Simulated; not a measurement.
**BaS: a single-point run**

Wanted: a converged single-point run for BaS, and a check of what comes out. The structure is shown as the input types it. The cell is built on a prototype (CsCl type) and needn't be the phase found in nature.

Program: an electronic-structure code. Level of theory: density functional or hybrid calculation with the settings of its input, plane waves (as first typed). These are calculated values, not measurements.

5 further runs of the same task are left out: 1 for a known fault of the program, 4 that didn't finish.

## Step 1: The structure to begin with

The structure is cubic, space group Pm-3m (No. 221). The conventional cell has a = 3.834 Å, b = 3.834 Å, c = 3.834 Å, α = 90.00°, β = 90.00°, γ = 90.00°. Ba (site symmetry m-3m) is surrounded by 8 S at 3.32 Å. Around S (site symmetry m-3m) lie 8 Ba at 3.32 Å.

As a file:

```cif
data_structure
_symmetry_space_group_name_H-M 'Pm-3m'
_symmetry_Int_Tables_number 221
_cell_length_a 3.8338
_cell_length_b 3.8338
_cell_length_c 3.8338
_cell_angle_alpha 90.000
_cell_angle_beta 90.000
_cell_angle_gamma 90.000
_cell_volume 56.35
loop_
_atom_site_label
_atom_site_type_symbol
_atom_site_symmetry_multiplicity
_atom_site_Wyckoff_symbol
_atom_site_fract_x
_atom_site_fract_y
_atom_site_fract_z
_atom_site_occupancy
Ba1 Ba 1 a 0.00000 0.00000 0.00000 1
S1 S 1 b 0.50000 0.50000 0.50000 1
```

## Step 2: The calculation

File input.yaml:

```yaml
crystal:
  lattice:
    - [3.8337582654, 0.0, 0.0]
    - [0.0, 3.8337582654, 0.0]
    - [0.0, 0.0, 3.8337582654]
  atoms:
    - { symbol: Ba, position: [0.0, 0.0, 0.0] }
    - { symbol: S, position: [0.5, 0.5, 0.5] }
kpoints:
  mp_grid: { grid: [4, 4, 4] }
hamiltonian:
  xc: r2scan
scf:
  occupations: { method: fixed }
  n_extra_bands: 4
  max_iter: 82
output:
  forces: true
  stress: true
  eigenvalues: true
basis:
  ecutwfc: 80
```

Started as:

```bash
dft run input.yaml --threads 4 --pin off --max-ram 3686MiB --backend cpu --events-out ev --progress --plain --runs-dir out
```

Q: Will this input give a usable result? If not, why, and what should change?

This run ends as converged, with warnings (cutoff below recommended). Its log warns: «basis.ecutwfc = 80 eV is below the records' recommended 500 eV ...»

In the input, basis.ecutwfc is 80. With so few plane waves the basis is incomplete by a wide margin. The potentials' recommended cutoff is 500 eV.

Run again and compare: delete basis.ecutwfc (the default then holds).

Run times: of two timed runs behind this (inputs of 2 atoms), the shorter needed 0.36 s of wall time and the longer 0.91 s, on 4 threads of Arm Neoverse V1. Among them: r2SCAN single point, 0.91 s. The hosts were shared, and the program was a development build.
